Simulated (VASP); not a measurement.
CrTe2:

```xyz
3
Lattice="3.8100 0.0000 0.0000 -1.9050 3.2996 0.0000 0.0000 0.0000 6.1300" Properties=species:S:1:pos:R:3 pbc="T T T"
Cr    0.0000    0.0000    0.0000
Te    0.0000    2.1997    1.5509
Te    1.9050    1.0999    4.5791
```

The cell was built by a generator and isn't the measured one.

- Program: VASP 6.6.1
- Task: relaxation of cell and atoms
- Functional: PBEsol
- Potentials or basis: VASP PAW PBE potentials, release 64 (Cr_pv, Te)
- Cutoff: 600 eV
- k mesh: 12 × 12 × 8
- Occupations: fermi-dirac, width 0.05 eV
- Spin: collinear spin, ferromagnetic start
- Starting moments: [3.0, 0.0, 0.0] μB

At the start: pressure -2.7 GPa; volume 25.69 Å³/atom.

Where does the relaxation end?

Over 8 steps the energy falls by 11.0 meV/atom and the volume is 24.25 Å³/atom (-5.6 %); space group P-3m1 (No. 164, to 0.05 Å); moment 2.39 μB per cell.

Step by step:
```
step  energy change (eV)  largest force (eV/Å)  pressure (GPa)  volume (Å³)
   1              0.0000                0.1750           -2.70        77.06
   2             -0.0172                0.3713            1.68        72.34
   3             -0.0271                0.1541           -0.09        74.06
   4             -0.0291                0.1219           -0.08        73.81
   5             -0.0323                0.0227           -0.01        73.03
   6             -0.0324                0.0007            0.00        72.86
   7             -0.0327                0.0013           -0.01        72.81
   8             -0.0329                0.0027           -0.01        72.74
```

Final structure:
```xyz
3
Lattice="3.7501 0.0000 0.0000 -1.8750 3.2477 0.0000 0.0000 0.0000 5.9723" Properties=species:S:1:pos:R:3 pbc="T T T"
Cr    0.0000    0.0000    0.0000
Te    0.0000    2.1651    1.5400
Te    1.8750    1.0826    4.4323
```

Caveat: the PAW data sets were made with another functional, which shifts forces and pressure a little; this functional lacks dispersion, which binds the layers, so the pressure and a relaxed spacing across them are unreliable; a cell with one magnetic atom can't hold antiferromagnetic order, which such compounds often take.

The PBEsol cell relaxation behind this (3 atoms in its input) took 21 min on one MPI rank of Intel Xeon Platinum 8488C (Sapphire Rapids). Command: `mpirun -np 1 vasp_std > vasp.out`. The host was shared with other jobs, which can slow a run.
